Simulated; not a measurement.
MgSe built on the zincblende prototype, relaxed with r2SCAN in a plane-wave code. The symmetry is F-43m (No. 216, cubic); a = 5.947 Å in the conventional setting, 26.29 Å³ an atom. Mg has 4 Se at 2.58 Å; Se has 4 Mg at 2.58 Å.

The axes x, y and z are those of this cell:
```xyz
2
Lattice="0.0000 2.9735 2.9735 2.9735 0.0000 2.9735 2.9735 2.9735 0.0000" Properties=species:S:1:pos:R:3 pbc="T T T"
Mg    0.0000    0.0000    0.0000
Se    1.4868    1.4868    1.4868
```

Unstrained: PBE gives a direct gap of 2.647 eV at Γ. With r2SCAN the gap is 3.334 eV and direct, at Γ. With HSE06 the gap is 3.620 eV and direct, at Γ. Meshes: PBE 8×8×8, r2SCAN 8×8×8, HSE06 6×6×6. Strains are changes of length per length. After each strain the atoms were relaxed again with r2SCAN within the symmetry that the strain leaves, so tilts or polar shifts that break it weren't tested; points keep the names that they have in the unstrained zone. No spin polarisation and no zero-point or thermal motion; the cell was built from a prototype and may be hypothetical.

(1) Estimate what uniaxial +2.38 % along z, other directions held does to the gap.

(2) One strain changed the r2SCAN stress by xx +11.29, yy +11.29, zz +11.29 GPa (compression positive) and the gap by +0.596 eV (PBE), +0.379 eV (r2SCAN), +0.499 eV (HSE06). Which kind of strain was it, and roughly how large?

(3) One strain changed the r2SCAN stress by xx -1.14, yy -1.14, zz -1.14, xy -0.43, xz -0.43, yz -0.43 GPa (compression positive) and the gap by -0.158 eV (PBE), -0.169 eV (r2SCAN), -0.170 eV (HSE06). Which kind of strain was it, and roughly how large?

Results:

(1) PBE: the gap goes from 2.647 to 2.521 eV (-0.126 eV); with r2SCAN the top three valence levels at Γ, degenerate before, become 2+1 from the top over 69 meV. r2SCAN: the gap goes from 3.334 to 3.199 eV (-0.135 eV). HSE06: the gap goes from 3.620 to 3.484 eV (-0.136 eV). The r2SCAN energy rises by 2.9 meV an atom.

(2) Isotropic -5.31 % on every length. The pattern of the stress gives the kind; the size needs the stiffness, so it is an estimate.

(3) Uniaxial +2.43 % along [111], other directions held. The pattern of the stress gives the kind; the size needs the stiffness, so it is an estimate.

Spin-orbit coupling is left out.

The meshes of the hybrids are coarse, so their gaps aren't converged to the digits shown.

The splittings at Γ are without spin-orbit coupling, which regroups them where it is of like size or larger.

Wall times with 2 atoms in the input: PBE single point (4 runs), 1.1 to 2.1 s each; r2SCAN single point (4 runs), 1.9 to 5 s each; HSE06 single point (4 runs), 31 to 42 s each. They ran on 4 threads of Arm Neoverse V1 (where recorded). Each time covers all that its run computed. Some hosts were shared with other jobs. The program was a development build.
